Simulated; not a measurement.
# Relaxation of SrB2 in the AlB2-type structure, step by step

The computed numbers are results of PBEsol, scalar-relativistic (no spin polarisation) in a plane-wave PAW code at 420 eV, Γ-centred 10×10×8 mesh, 0.05 eV Gaussian smearing. The datasets are the program's generated set soft_2.

The start was a prototype's sites filled with these elements, not a measured cell.

```yaml
crystal:
  lattice:
    - [3.9031359666, 0.0, 0.0]
    - [-1.9515679832, 3.3802149015, 0.0]
    - [0.0, 0.0, 4.2261675523]
  atoms:
    - { symbol: Sr, position: [0.0, 0.0, 0.0] }
    - { symbol: B, position: [0.3333333333, 0.6666666667, 0.5] }
    - { symbol: B, position: [0.6666666667, 0.3333333333, 0.5] }
basis:
  ecutwfc: 420
  ecutrho_ratio: 4
kpoints:
  mp_grid: { grid: [10, 10, 8] }
hamiltonian:
  xc: pbesol
scf:
  occupations: { method: gaussian, width: 0.05 }
output:
  forces: true
  stress: true
  eigenvalues: true
relax:
  f_tol: 0.01
  max_steps: 60
  cell: { stress_tol: 0.04 }
```

Launched as:
```sh
dft run input.yaml --threads 4 --pin off --max-ram 8192MiB --backend cpu --events-out ev --progress --plain --runs-dir out
```

Positions (Å) and forces (eV/Å) at the first step:

```xyz
3
Lattice="3.903 0.000 0.000 -1.952 3.380 0.000 0.000 0.000 4.226" Properties=species:S:1:pos:R:3:forces:R:3 pbc="T T T"
Sr    0.000    0.000    0.000    0.000    0.000    0.000
B     0.000    2.253    2.113    0.000    0.000    0.000
B     1.952    1.127    2.113    0.000    0.000    0.000
```

Q: Where does the relaxation end?

A: After 9 further evaluations the energy is 541.5 meV/atom lower and the largest force component 0.000 eV/Å; space group P6/mmm.
```xyz
3
Lattice="3.273 0.000 0.000 -1.636 2.834 0.000 0.000 0.000 4.370" Properties=species:S:1:pos:R:3 pbc="T T T"
Sr    0.000    0.000    0.000
B     0.000    1.889    2.185
B     1.636    0.945    2.185
```

The course:

```tsv
step	E − E(end) (meV/atom)	largest force component (eV/Å)	P (GPa)	a (Å)	b (Å)	c (Å)	accepted
1	541.55	0.000	-17.12	3.903	3.903	4.226	yes
2	290.25	0.000	-14.01	3.713	3.713	4.200	yes
3	101.29	0.000	-8.71	3.520	3.520	4.225	yes
4	6.48	0.000	-1.38	3.330	3.330	4.302	yes
5	2.16	0.000	-0.87	3.258	3.258	4.442	yes
6	-0.52	0.000	0.40	3.268	3.268	4.368	yes
7	-0.55	0.000	-0.02	3.274	3.274	4.370	yes
8	0.00	0.000	-0.09	3.274	3.274	4.370	yes
9	-0.01	0.000	0.00	3.273	3.273	4.370	yes
10	0.00	0.000	0.00	3.273	3.273	4.370	yes
```

Late in the path the plane-wave basis is renewed for the changed cell, which shifts energy and pressure at the same geometry (Pulay error), so rows before the renewal hold an offset.

Step 6 in full:

```xyz
3
Lattice="3.268 0.000 0.000 -1.634 2.830 0.000 0.000 0.000 4.368" Properties=species:S:1:pos:R:3:forces:R:3 pbc="T T T"
Sr    0.000    0.000    0.000    0.000    0.000    0.000
B     0.000    1.887    2.184    0.000    0.000    0.000
B     1.634    0.943    2.184    0.000    0.000    0.000
```

Cost: 6.8 s on 4 threads of Arm Neoverse V2, with other jobs on the host, peak memory 0.37 GiB.
